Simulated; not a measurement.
The calculation used DFT PBE, scalar-relativistic, plane waves, PAW. Cutoff 420 eV, Γ-centred meshes of about 0.25 Å⁻¹ or finer for metals and 0.3 Å⁻¹ for insulators (2π included), Gaussian smearing. Collinear spin where magnetic atoms keep a moment.

All energies are static (0 K, no zero-point motion).

Compare these two cells of Ca3CrSe4, each relaxed at this level.

A. (ferromagnetic moments up to 3.8 μB)

```xyz
8
Lattice="5.8213 0.0000 0.0000 0.0000 5.8213 0.0000 0.0000 0.0000 5.8213" Properties=species:S:1:pos:R:3 pbc="T T T"
Ca    0.0000    2.9106    2.9106
Ca    2.9106    0.0000    2.9106
Ca    2.9106    2.9106    0.0000
Cr    0.0000    0.0000    0.0000
Se    2.9106    0.0000    0.0000
Se    0.0000    2.9106    0.0000
Se    0.0000    0.0000    2.9106
Se    2.9106    2.9106    2.9106
```

B. (ferromagnetic moments up to 3.6 μB)

```xyz
8
Lattice="4.1044 -5.7527 0.0000 4.1044 5.7527 0.0000 0.0000 0.0000 4.1587" Properties=species:S:1:pos:R:3 pbc="T T T"
Ca    4.1044    0.0000    0.0000
Ca    2.0522    2.8763    2.0793
Ca    2.0522   -2.8763    2.0793
Cr    0.0000    0.0000    0.0000
Se    4.1044    3.0488    0.0000
Se    6.2716    0.0000    2.0793
Se    1.9373    0.0000    2.0793
Se    4.1044   -3.0488    0.0000
```

Question: Which placement of the atoms is lower in energy, and by how much?

Answer: A is lower, by 8 meV/atom. The two share one framework of sites and differ in which element sits where. A has Ca and Cr ordered on rock salt sites, space group Pm-3m (No. 221), 24.7 Å³/atom and no gap on its mesh; B has Ca and Cr ordered on rock salt sites, space group Cmmm (No. 65), 24.5 Å³/atom and no gap. Counting Se atoms around Ca and Cr (those within 1.25 times the shortest such distance or 1.15 times the sum of covalent radii), A and B both have Ca 6, Cr 6. Both come from trial cells of a structure search.

For metals, differences of a few meV/atom aren't resolved. No Hubbard U is applied to the 3d shell of Cr. The magnetic state reached may not be the lowest. With atoms moved at random, A came back. B had no clear such test and can be a saddle point.

Wall time of the runs, where recorded: PBE phonon run, 6.4 min on 3 threads; PBE cell relaxation (2 runs, 8 atoms), 2.8 to 17 min each on one thread. They ran on Intel Xeon at 2.7 GHz. Launch command of the longest: `dft run input.yaml --threads 1 --pin off --max-ram 2560MiB --backend cpu --events-out ev --progress --plain --runs-dir out`. The times give a sense of scale, and aren't a controlled comparison. The hosts were shared, so the times are rough. The program was a development build.
